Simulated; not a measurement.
Method: DFT PBE, scalar-relativistic, plane waves, PAW. Settings: cutoff 420 eV, Γ-centred meshes spaced at most about 0.3 Å⁻¹, and about 0.25 Å⁻¹ or finer for metals (2π included), Gaussian smearing. No spin polarisation.

These are static total energies at zero pressure.

Two forms of NaSr₂ were relaxed alike.

A.

```yaml
crystal:
  lattice:
    - [2.10060, 1.21278, 9.96585]
    - [-2.10060, 1.21278, 9.96585]
    - [0.00000, -2.42556, 9.96585]
  atoms:
    - { symbol: Na, position: [0.00000, 0.00000, 0.00000] }
    - { symbol: Sr, position: [0.22467, 0.22467, 0.22467] }
    - { symbol: Sr, position: [0.77533, 0.77533, 0.77533] }
```

B.

```yaml
crystal:
  lattice:
    - [6.55087, 0.00000, 0.00000]
    - [-3.27544, 5.67322, 0.00000]
    - [0.00000, 0.00000, 7.99182]
  atoms:
    - { symbol: Na, position: [0.66667, 0.33333, 0.75000] }
    - { symbol: Na, position: [0.33333, 0.66667, 0.25000] }
    - { symbol: Sr, position: [0.33333, 0.66667, 0.75000] }
    - { symbol: Sr, position: [0.66667, 0.33333, 0.25000] }
    - { symbol: Sr, position: [0.00000, 0.00000, 0.50000] }
    - { symbol: Sr, position: [0.00000, 0.00000, 0.00000] }
```

Question: Which form is favoured at zero pressure, and by what margin per atom?

Answer: B is lower, by 7 meV/atom. A has space group R-3m (No. 166), 50.8 Å³/atom and no gap on its mesh; B has the Ni2In type, space group P6_3/mmc (No. 194), 49.5 Å³/atom and no gap. Counting all near atoms (those within 1.25 times the shortest distance at each site; a slash parts the counts of unlike sites), A has Na 12, Sr 12 and B has Na 11, Sr 11/14. Even the lower one lies +0.04 eV/atom against the reference forms of the elements (uncorrected), so neither is stable at this level. Both come from invented guesses. The lowest form computed isn't among them: it has Na and Sr ordered on bcc sites, space group I4/mmm (No. 139), 49.1 Å³/atom and lies 28 meV/atom below the best shown.

For metals, differences of a few meV/atom aren't resolved. Cells relaxed within their symmetry can be saddle points. Some structure types and database cells were kept out of the candidates from the start, so a known form may be missing.
